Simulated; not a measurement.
**LaAg (CsCl type): zero-pressure volume and bulk modulus with RPBE + D4**

What volume and stiffness does RPBE + D4 give for LaAg (CsCl type)?

Program: an electronic-structure code. Level of theory: DFT RPBE + D4, scalar-relativistic, plane waves, PAW. These are calculated values, not measurements.

1 further run of the same task is left out (it didn't finish).

### Step 1. Starting point

Symmetry: Pm-3m, No. 221, cubic system. Conventional cell: a = 3.760 Å, b = 3.760 Å, c = 3.760 Å, α = 90.00°, β = 90.00°, γ = 90.00°. La (site symmetry m-3m) has 8 Ag at 3.26 Å as nearest neighbours. Ag (site symmetry m-3m) is surrounded by 8 La at 3.26 Å.

Structure file:

```cif
data_structure
_symmetry_space_group_name_H-M 'Pm-3m'
_symmetry_Int_Tables_number 221
_cell_length_a 3.7600
_cell_length_b 3.7600
_cell_length_c 3.7600
_cell_angle_alpha 90.000
_cell_angle_beta 90.000
_cell_angle_gamma 90.000
_cell_volume 53.16
loop_
_atom_site_label
_atom_site_type_symbol
_atom_site_symmetry_multiplicity
_atom_site_Wyckoff_symbol
_atom_site_fract_x
_atom_site_fract_y
_atom_site_fract_z
_atom_site_occupancy
La1 La 1 a 0.00000 0.00000 0.00000 1
Ag1 Ag 1 b 0.50000 0.50000 0.50000 1
```

An earlier run on this cell at PBE gave 3.08 GPa at 26.579 Å³/atom (8×8×8 mesh), no gap. The cell is compressed at this level.

### Step 2. At the given cell

input.yaml reads:

```yaml
crystal:
  lattice:
    - [3.7600005659, 0.0, 0.0]
    - [0.0, 3.7600005659, 0.0]
    - [0.0, 0.0, 3.7600005659]
  atoms:
    - { symbol: La, position: [0.0, 0.0, 0.0] }
    - { symbol: Ag, position: [0.5, 0.5, 0.5] }
basis:
  ecutwfc: 420
  ecutrho_ratio: 4
kpoints:
  mp_grid: { grid: [8, 8, 8] }
hamiltonian:
  xc: rpbe
  dispersion: d4
scf:
  occupations: { method: gaussian, width: 0.05 }
output:
  forces: true
  stress: true
  eigenvalues: true
```

Run with:

```console
$ dft run input.yaml --threads 4 --pin off --max-ram 6144MiB --backend cpu --events-out ev --progress --plain --runs-dir out
```

Standard output, cut to the lines that bear on the results:

```text
Warning: RAYON_NUM_THREADS=4 ignored (pool sized by the plan → 4); use --threads N
[...]
Pseudopotentials: kind: paw
Pseudopotential: La, paw, valence charge 11, recommended cutoff 420 eV (normal), La.paw
Pseudopotential: Ag, paw, valence charge 19, recommended cutoff 420 eV (normal), Ag.paw
Functional definition: RPBE
[...]
Crystal: 2 atoms, lattice volume = 53.157 Å³
Basis set: ecut = 420 eV, 1021 PW (Γ), exchange–correlation on 54×54×54 points (8 copies of the dense FFT grid, shifted against one another)
Bands: 19, of which v1, the nominal top of the filled ones, is band 15 counted from 1 (14 counted from 0)
Symmetry: 48 space group operations
Space group: Pm-3m (ITA 221), of the structure as read, at distance tolerance 3.8e-5 Å
k-points: 35 of 512
[...]
SCF iter   1: F=—  HF=-13860.096893 eV  |F-HF|=—  |Δ(HF+E_count)|=         —  Δρ=3.10e-3  dr2=7.11e-3  ethr=1.77e-3  ⟨swp⟩=3.4  Hψ=2507  notcnv=0
[...]
SCF iter   6: F=-13860.096325 eV  HF=-13860.096325 eV  |F-HF|=3.59e-8  |Δ(HF+E_count)|=   1.22e-7  Δρ=7.16e-6  dr2=1.58e-8  ethr=3.33e-10  ⟨swp⟩=7.9  Hψ=3456  notcnv=0
[...]
SCF converged after 6 iterations
Free energy (F): -13860.096325 eV
[...]
E sigma→0 (E₀):  -13860.095683 eV
Entropy (-TS):   -0.001284 eV (-0.642 meV/atom)
Fermi energy:    13.690627 eV
[...]
--- Forces (eV/Å), atoms counted from 1 ---
  atom   1  La    -0.00000000     0.00000000     0.00000000
  atom   2  Ag     0.00000000    -0.00000000     0.00000000
[...]
--- Stress (GPa, compression-positive) ---
        1.429043       0.000000       0.000000
        0.000000       1.429043       0.000000
        0.000000       0.000000       1.429043
  P = ⅓ Tr σ = 1.4290 GPa (14.290 kbar)
--- Band table (eV; the first three rows and the last of 35) ---
  k-point 0: bands = ["-78.8113", "-42.2663", "-42.2663", "-42.2663", "-19.4537", "-2.8365", "-2.8365", "-2.8365", "8.2734", "8.2734", "8.3962", "8.9354", "8.9354", "8.9354", "13.8245", "13.8245", "15.2079", "15.2079", "15.2079"]
[...]
```

Run time: 0.81 s. Hardware: 4 threads of Arm Neoverse V1, shared host; peak memory 0.36 GiB.

Result: volume 26.579 Å³/atom, pressure 1.43 GPa, metallic.

### Step 3. Stepping to 26.832 Å³/atom

input.yaml, as its differences from that of step 2:

```diff
@@ -2,5 +2,5 @@
   lattice:
-    - [3.7600005659, 0.0, 0.0]
-    - [0.0, 3.7600005659, 0.0]
-    - [0.0, 0.0, 3.7600005659]
+    - [3.7719032952, 0.0, 0.0]
+    - [0.0, 3.7719032952, 0.0]
+    - [0.0, 0.0, 3.7719032952]
   atoms:
```

Run with:

```console
$ dft run input.yaml --threads 4 --pin off --max-ram 6144MiB --backend cpu --events-out ev --progress --plain --runs-dir out
```

Standard output, cut to the lines that bear on the results:

```text
Warning: RAYON_NUM_THREADS=4 ignored (pool sized by the plan → 4); use --threads N
[...]
Pseudopotentials: kind: paw
Pseudopotential: La, paw, valence charge 11, recommended cutoff 420 eV (normal), La.paw
Pseudopotential: Ag, paw, valence charge 19, recommended cutoff 420 eV (normal), Ag.paw
Functional definition: RPBE
[...]
Crystal: 2 atoms, lattice volume = 53.664 Å³
Basis set: ecut = 420 eV, 1021 PW (Γ), exchange–correlation on 54×54×54 points (8 copies of the dense FFT grid, shifted against one another)
Bands: 19, of which v1, the nominal top of the filled ones, is band 15 counted from 1 (14 counted from 0)
Symmetry: 48 space group operations
Space group: Pm-3m (ITA 221), of the structure as read, at distance tolerance 3.8e-5 Å
k-points: 35 of 512
[...]
SCF iter   1: F=—  HF=-13860.100579 eV  |F-HF|=—  |Δ(HF+E_count)|=         —  Δρ=3.14e-3  dr2=7.34e-3  ethr=1.77e-3  ⟨swp⟩=3.5  Hψ=2463  notcnv=0
[...]
SCF iter   6: F=-13860.099966 eV  HF=-13860.099966 eV  |F-HF|=4.62e-8  |Δ(HF+E_count)|=   4.48e-8  Δρ=7.94e-6  dr2=2.07e-8  ethr=3.33e-10  ⟨swp⟩=5.6  Hψ=3328  notcnv=0
[...]
SCF converged after 6 iterations
Free energy (F): -13860.099966 eV
[...]
E sigma→0 (E₀):  -13860.099320 eV
Entropy (-TS):   -0.001292 eV (-0.646 meV/atom)
Fermi energy:    13.536004 eV
[...]
--- Forces (eV/Å), atoms counted from 1 ---
  atom   1  La    -0.00000000    -0.00000000    -0.00000000
  atom   2  Ag     0.00000000    -0.00000000    -0.00000000
[...]
--- Stress (GPa, compression-positive) ---
        0.878404       0.000000       0.000000
        0.000000       0.878404      -0.000000
        0.000000       0.000000       0.878404
  P = ⅓ Tr σ = 0.8784 GPa (8.784 kbar)
--- Band table (eV; the first three rows and the last of 35) ---
  k-point 0: bands = ["-78.9388", "-42.3940", "-42.3940", "-42.3940", "-19.6255", "-3.0135", "-3.0135", "-3.0135", "8.1613", "8.1613", "8.2676", "8.8090", "8.8090", "8.8090", "13.6717", "13.6717", "15.0319", "15.0319", "15.0319"]
[...]
```

Run time: 0.83 s. Hardware: 4 threads of Arm Neoverse V1, shared host; peak memory 0.36 GiB.

Read off: volume 26.832 Å³/atom, pressure 0.88 GPa, metallic.

### Step 4. Stepping to 27.265 Å³/atom

input.yaml, as its differences from that of step 3:

```diff
@@ -2,5 +2,5 @@
   lattice:
-    - [3.7719032952, 0.0, 0.0]
-    - [0.0, 3.7719032952, 0.0]
-    - [0.0, 0.0, 3.7719032952]
+    - [3.7920950937, 0.0, 0.0]
+    - [0.0, 3.7920950937, 0.0]
+    - [0.0, 0.0, 3.7920950937]
   atoms:
```

Run with:

```console
$ dft run input.yaml --threads 4 --pin off --max-ram 6144MiB --backend cpu --events-out ev --progress --plain --runs-dir out
```

Standard output, cut to the lines that bear on the results:

```text
Warning: RAYON_NUM_THREADS=4 ignored (pool sized by the plan → 4); use --threads N
[...]
Pseudopotentials: kind: paw
Pseudopotential: La, paw, valence charge 11, recommended cutoff 420 eV (normal), La.paw
Pseudopotential: Ag, paw, valence charge 19, recommended cutoff 420 eV (normal), Ag.paw
Functional definition: RPBE
[...]
Crystal: 2 atoms, lattice volume = 54.530 Å³
Basis set: ecut = 420 eV, 1045 PW (Γ), exchange–correlation on 54×54×54 points (8 copies of the dense FFT grid, shifted against one another)
Bands: 19, of which v1, the nominal top of the filled ones, is band 15 counted from 1 (14 counted from 0)
Symmetry: 48 space group operations
Space group: Pm-3m (ITA 221), of the structure as read, at distance tolerance 3.8e-5 Å
k-points: 35 of 512
[...]
SCF iter   1: F=—  HF=-13860.102876 eV  |F-HF|=—  |Δ(HF+E_count)|=         —  Δρ=3.20e-3  dr2=7.81e-3  ethr=1.77e-3  ⟨swp⟩=3.4  Hψ=2558  notcnv=0
[...]
SCF iter   6: F=-13860.102290 eV  HF=-13860.102290 eV  |F-HF|=4.15e-8  |Δ(HF+E_count)|=   8.17e-8  Δρ=8.44e-6  dr2=2.63e-8  ethr=3.33e-10  ⟨swp⟩=7.6  Hψ=3349  notcnv=0
[...]
SCF converged after 6 iterations
Free energy (F): -13860.102290 eV
[...]
E sigma→0 (E₀):  -13860.101651 eV
Entropy (-TS):   -0.001278 eV (-0.639 meV/atom)
Fermi energy:    13.277146 eV
[...]
--- Forces (eV/Å), atoms counted from 1 ---
  atom   1  La    -0.00000000    -0.00000000     0.00000000
  atom   2  Ag     0.00000000     0.00000000     0.00000000
[...]
--- Stress (GPa, compression-positive) ---
       -0.003465       0.000000       0.000000
        0.000000      -0.003465      -0.000000
        0.000000      -0.000000      -0.003465
  P = ⅓ Tr σ = -0.0035 GPa (-0.035 kbar)
--- Band table (eV; the first three rows and the last of 35) ---
  k-point 0: bands = ["-79.1519", "-42.6072", "-42.6072", "-42.6072", "-19.9132", "-3.3095", "-3.3095", "-3.3095", "7.9734", "7.9734", "8.0540", "8.5978", "8.5978", "8.5978", "13.4166", "13.4166", "14.7378", "14.7378", "14.7378"]
[...]
```

Wall time 0.83 s (4 threads of Arm Neoverse V1, shared host); peak memory 0.36 GiB.

In short: volume 27.265 Å³/atom, pressure 0.00 GPa, a metal on this mesh.

### Step 5. Volume × 0.98 of the new zero

input.yaml, as its differences from that of step 4:

```diff
@@ -2,5 +2,5 @@
   lattice:
-    - [3.7920950937, 0.0, 0.0]
-    - [0.0, 3.7920950937, 0.0]
-    - [0.0, 0.0, 3.7920950937]
+    - [3.7666440242, 0.0, 0.0]
+    - [0.0, 3.7666440242, 0.0]
+    - [0.0, 0.0, 3.7666440242]
   atoms:
```

Run with:

```console
$ dft run input.yaml --threads 4 --pin off --max-ram 6144MiB --backend cpu --events-out ev --progress --plain --runs-dir out
```

Standard output, cut to the lines that bear on the results:

```text
Warning: RAYON_NUM_THREADS=4 ignored (pool sized by the plan → 4); use --threads N
[...]
Pseudopotentials: kind: paw
Pseudopotential: La, paw, valence charge 11, recommended cutoff 420 eV (normal), La.paw
Pseudopotential: Ag, paw, valence charge 19, recommended cutoff 420 eV (normal), Ag.paw
Functional definition: RPBE
[...]
Crystal: 2 atoms, lattice volume = 53.440 Å³
Basis set: ecut = 420 eV, 1021 PW (Γ), exchange–correlation on 54×54×54 points (8 copies of the dense FFT grid, shifted against one another)
Bands: 19, of which v1, the nominal top of the filled ones, is band 15 counted from 1 (14 counted from 0)
Symmetry: 48 space group operations
Space group: Pm-3m (ITA 221), of the structure as read, at distance tolerance 3.8e-5 Å
k-points: 35 of 512
[...]
SCF iter   1: F=—  HF=-13860.099158 eV  |F-HF|=—  |Δ(HF+E_count)|=         —  Δρ=3.12e-3  dr2=7.24e-3  ethr=1.77e-3  ⟨swp⟩=3.5  Hψ=2484  notcnv=0
[...]
SCF iter   6: F=-13860.098565 eV  HF=-13860.098565 eV  |F-HF|=3.86e-8  |Δ(HF+E_count)|=   1.36e-7  Δρ=7.46e-6  dr2=1.70e-8  ethr=3.33e-10  ⟨swp⟩=5.6  Hψ=3453  notcnv=0
[...]
SCF converged after 6 iterations
Free energy (F): -13860.098565 eV
[...]
E sigma→0 (E₀):  -13860.097921 eV
Entropy (-TS):   -0.001290 eV (-0.645 meV/atom)
Fermi energy:    13.604155 eV
[...]
--- Forces (eV/Å), atoms counted from 1 ---
  atom   1  La    -0.00000000     0.00000000     0.00000000
  atom   2  Ag     0.00000000    -0.00000000    -0.00000000
[...]
--- Stress (GPa, compression-positive) ---
        1.118989       0.000000       0.000000
       -0.000000       1.118989       0.000000
        0.000000       0.000000       1.118989
  P = ⅓ Tr σ = 1.1190 GPa (11.190 kbar)
--- Band table (eV; the first three rows and the last of 35) ---
  k-point 0: bands = ["-78.8827", "-42.3378", "-42.3378", "-42.3378", "-19.5498", "-2.9356", "-2.9356", "-2.9356", "8.2107", "8.2107", "8.3242", "8.8647", "8.8647", "8.8647", "13.7390", "13.7390", "15.1094", "15.1094", "15.1094"]
[...]
```

Run time: 0.82 s. Hardware: 4 threads of Arm Neoverse V1, shared host; peak memory 0.37 GiB.

Read off: volume 26.720 Å³/atom, pressure 1.12 GPa, no gap.

### Step 6. Volume × 1.02 of the new zero

input.yaml, as its differences from that of step 5:

```diff
@@ -2,5 +2,5 @@
   lattice:
-    - [3.7666440242, 0.0, 0.0]
-    - [0.0, 3.7666440242, 0.0]
-    - [0.0, 0.0, 3.7666440242]
+    - [3.8172090381, 0.0, 0.0]
+    - [0.0, 3.8172090381, 0.0]
+    - [0.0, 0.0, 3.8172090381]
   atoms:
```

Run with:

```console
$ dft run input.yaml --threads 4 --pin off --max-ram 6144MiB --backend cpu --events-out ev --progress --plain --runs-dir out
```

Standard output, cut to the lines that bear on the results:

```text
Warning: RAYON_NUM_THREADS=4 ignored (pool sized by the plan → 4); use --threads N
[...]
Pseudopotentials: kind: paw
Pseudopotential: La, paw, valence charge 11, recommended cutoff 420 eV (normal), La.paw
Pseudopotential: Ag, paw, valence charge 19, recommended cutoff 420 eV (normal), Ag.paw
Functional definition: RPBE
[...]
Crystal: 2 atoms, lattice volume = 55.621 Å³
Basis set: ecut = 420 eV, 1045 PW (Γ), exchange–correlation on 54×54×54 points (8 copies of the dense FFT grid, shifted against one another)
Bands: 19, of which v1, the nominal top of the filled ones, is band 15 counted from 1 (14 counted from 0)
Symmetry: 48 space group operations
Space group: Pm-3m (ITA 221), of the structure as read, at distance tolerance 3.8e-5 Å
k-points: 35 of 512
[...]
SCF iter   1: F=—  HF=-13860.099397 eV  |F-HF|=—  |Δ(HF+E_count)|=         —  Δρ=3.29e-3  dr2=8.53e-3  ethr=1.77e-3  ⟨swp⟩=3.5  Hψ=2581  notcnv=0
[...]
SCF iter   6: F=-13860.098764 eV  HF=-13860.098764 eV  |F-HF|=6.15e-8  |Δ(HF+E_count)|=   2.85e-7  Δρ=9.03e-6  dr2=2.56e-8  ethr=3.33e-10  ⟨swp⟩=5.9  Hψ=3571  notcnv=0
[...]
SCF converged after 6 iterations
Free energy (F): -13860.098764 eV
[...]
E sigma→0 (E₀):  -13860.098150 eV
Entropy (-TS):   -0.001227 eV (-0.614 meV/atom)
Fermi energy:    12.961858 eV
[...]
--- Forces (eV/Å), atoms counted from 1 ---
  atom   1  La     0.00000000    -0.00000000     0.00000000
  atom   2  Ag     0.00000000     0.00000000     0.00000000
[...]
--- Stress (GPa, compression-positive) ---
       -1.013626       0.000000       0.000000
        0.000000      -1.013626       0.000000
        0.000000       0.000000      -1.013626
  P = ⅓ Tr σ = -1.0136 GPa (-10.136 kbar)
--- Band table (eV; the first three rows and the last of 35) ---
  k-point 0: bands = ["-79.4103", "-42.8660", "-42.8660", "-42.8660", "-20.2643", "-3.6702", "-3.6702", "-3.6702", "7.7447", "7.7447", "7.7961", "8.3412", "8.3412", "8.3412", "13.1066", "13.1066", "14.3798", "14.3798", "14.3798"]
[...]
```

It took 0.83 s on 4 threads of Arm Neoverse V1, shared host; peak memory 0.37 GiB.

Read off: volume 27.810 Å³/atom, pressure -1.01 GPa, metallic.

### Step 7. Volume × 0.96 of the new zero

input.yaml, as its differences from that of step 6:

```diff
@@ -2,5 +2,5 @@
   lattice:
-    - [3.8172090381, 0.0, 0.0]
-    - [0.0, 3.8172090381, 0.0]
-    - [0.0, 0.0, 3.8172090381]
+    - [3.7408442828, 0.0, 0.0]
+    - [0.0, 3.7408442828, 0.0]
+    - [0.0, 0.0, 3.7408442828]
   atoms:
```

Run with:

```console
$ dft run input.yaml --threads 4 --pin off --max-ram 6144MiB --backend cpu --events-out ev --progress --plain --runs-dir out
```

Standard output, cut to the lines that bear on the results:

```text
Warning: RAYON_NUM_THREADS=4 ignored (pool sized by the plan → 4); use --threads N
[...]
Pseudopotentials: kind: paw
Pseudopotential: La, paw, valence charge 11, recommended cutoff 420 eV (normal), La.paw
Pseudopotential: Ag, paw, valence charge 19, recommended cutoff 420 eV (normal), Ag.paw
Functional definition: RPBE
[...]
Crystal: 2 atoms, lattice volume = 52.349 Å³
Basis set: ecut = 420 eV, 1021 PW (Γ), exchange–correlation on 54×54×54 points (8 copies of the dense FFT grid, shifted against one another)
Bands: 19, of which v1, the nominal top of the filled ones, is band 15 counted from 1 (14 counted from 0)
Symmetry: 48 space group operations
Space group: Pm-3m (ITA 221), of the structure as read, at distance tolerance 3.7e-5 Å
k-points: 35 of 512
[...]
SCF iter   1: F=—  HF=-13860.087206 eV  |F-HF|=—  |Δ(HF+E_count)|=         —  Δρ=3.06e-3  dr2=6.79e-3  ethr=1.77e-3  ⟨swp⟩=3.4  Hψ=2493  notcnv=0
[...]
SCF iter   6: F=-13860.086769 eV  HF=-13860.086769 eV  |F-HF|=2.48e-8  |Δ(HF+E_count)|=   2.31e-8  Δρ=6.78e-6  dr2=1.55e-8  ethr=3.33e-10  ⟨swp⟩=7.2  Hψ=3260  notcnv=0
[...]
SCF converged after 6 iterations
Free energy (F): -13860.086769 eV
[...]
E sigma→0 (E₀):  -13860.086141 eV
Entropy (-TS):   -0.001258 eV (-0.629 meV/atom)
Fermi energy:    13.942111 eV
[...]
--- Forces (eV/Å), atoms counted from 1 ---
  atom   1  La    -0.00000000     0.00000000     0.00000000
  atom   2  Ag     0.00000000     0.00000000     0.00000000
[...]
--- Stress (GPa, compression-positive) ---
        2.365102       0.000000       0.000000
       -0.000000       2.365102      -0.000000
        0.000000       0.000000       2.365102
  P = ⅓ Tr σ = 2.3651 GPa (23.651 kbar)
--- Band table (eV; the first three rows and the last of 35) ---
  k-point 0: bands = ["-78.6031", "-42.0580", "-42.0580", "-42.0580", "-19.1735", "-2.5475", "-2.5475", "-2.5475", "8.4563", "8.4563", "8.6073", "9.1417", "9.1417", "9.1417", "14.0743", "14.0743", "15.4955", "15.4955", "15.4955"]
[...]
```

It took 0.81 s on 4 threads of Arm Neoverse V1, shared host; peak memory 0.36 GiB.

In short: volume 26.175 Å³/atom, pressure 2.37 GPa, no gap.

### Step 8. Volume × 1.04 of the new zero

input.yaml, as its differences from that of step 7:

```diff
@@ -2,5 +2,5 @@
   lattice:
-    - [3.7408442828, 0.0, 0.0]
-    - [0.0, 3.7408442828, 0.0]
-    - [0.0, 0.0, 3.7408442828]
+    - [3.8419968044, 0.0, 0.0]
+    - [0.0, 3.8419968044, 0.0]
+    - [0.0, 0.0, 3.8419968044]
   atoms:
```

Run with:

```console
$ dft run input.yaml --threads 4 --pin off --max-ram 6144MiB --backend cpu --events-out ev --progress --plain --runs-dir out
```

Standard output, cut to the lines that bear on the results:

```text
Warning: RAYON_NUM_THREADS=4 ignored (pool sized by the plan → 4); use --threads N
[...]
Pseudopotentials: kind: paw
Pseudopotential: La, paw, valence charge 11, recommended cutoff 420 eV (normal), La.paw
Pseudopotential: Ag, paw, valence charge 19, recommended cutoff 420 eV (normal), Ag.paw
Functional definition: RPBE
[...]
Crystal: 2 atoms, lattice volume = 56.711 Å³
Basis set: ecut = 420 eV, 1141 PW (Γ), exchange–correlation on 54×54×54 points (8 copies of the dense FFT grid, shifted against one another)
Bands: 19, of which v1, the nominal top of the filled ones, is band 15 counted from 1 (14 counted from 0)
Symmetry: 48 space group operations
Space group: Pm-3m (ITA 221), of the structure as read, at distance tolerance 3.8e-5 Å
k-points: 35 of 512
[...]
SCF iter   1: F=—  HF=-13860.089318 eV  |F-HF|=—  |Δ(HF+E_count)|=         —  Δρ=3.42e-3  dr2=9.50e-3  ethr=1.77e-3  ⟨swp⟩=3.4  Hψ=2565  notcnv=0
[...]
SCF iter   6: F=-13860.088731 eV  HF=-13860.088731 eV  |F-HF|=6.19e-8  |Δ(HF+E_count)|=   2.16e-7  Δρ=1.00e-5  dr2=4.11e-8  ethr=3.33e-10  ⟨swp⟩=5.4  Hψ=3379  notcnv=0
[...]
SCF converged after 6 iterations
Free energy (F): -13860.088731 eV
[...]
E sigma→0 (E₀):  -13860.088120 eV
Entropy (-TS):   -0.001221 eV (-0.611 meV/atom)
Fermi energy:    12.659117 eV
[...]
--- Forces (eV/Å), atoms counted from 1 ---
  atom   1  La    -0.00000000     0.00000000     0.00000000
  atom   2  Ag     0.00000000    -0.00000000     0.00000000
[...]
--- Stress (GPa, compression-positive) ---
       -1.919762       0.000000       0.000000
        0.000000      -1.919762       0.000000
        0.000000       0.000000      -1.919762
  P = ⅓ Tr σ = -1.9198 GPa (-19.198 kbar)
--- Band table (eV; the first three rows and the last of 35) ---
  k-point 0: bands = ["-79.6590", "-43.1151", "-43.1151", "-43.1151", "-20.6040", "-4.0184", "-4.0184", "-4.0184", "7.5238", "7.5238", "7.5497", "8.0940", "8.0940", "8.0940", "12.8080", "12.8080", "14.0346", "14.0346", "14.0346"]
[...]
```

Wall time 0.85 s (4 threads of Arm Neoverse V1, shared host); peak memory 0.37 GiB.

In short: volume 28.356 Å³/atom, pressure -1.92 GPa, a metal on this mesh.

### Step 9. Energy and pressure against volume

Energies have the smearing extrapolated to zero and count from the lowest point.

```
volume (Å³/atom)  energy (meV/atom)  pressure (GPa)
          26.175               7.76            2.37
          26.720               1.87            1.12
          27.265               0.00            0.00
          27.810               1.75           -1.01
          28.356               6.77           -1.92
```

volume (Å³/atom), energy (meV/atom) and a bar:
```
    26.17        7.8 ##############################
    26.72        1.9 #######
    27.27        0.0 
    27.81        1.8 #######
    28.36        6.8 ##########################
```

### Step 10. What came out

| quantity | value |
| --- | --- |
| V0 | 27.264 Å³/atom |
| B0 | 53 GPa |
| gap on the mesh | none (metal) |
| dispersion energy | -642 meV/atom |
| time in all | 5.8 s |

What this shows: RPBE + D4 puts the minimum at 27.26 Å³/atom, +2.6 % from the cell given, which stood at 3.1 GPa under PBE, with a bulk modulus of 53 GPa. The PAW datasets were made for PBE.
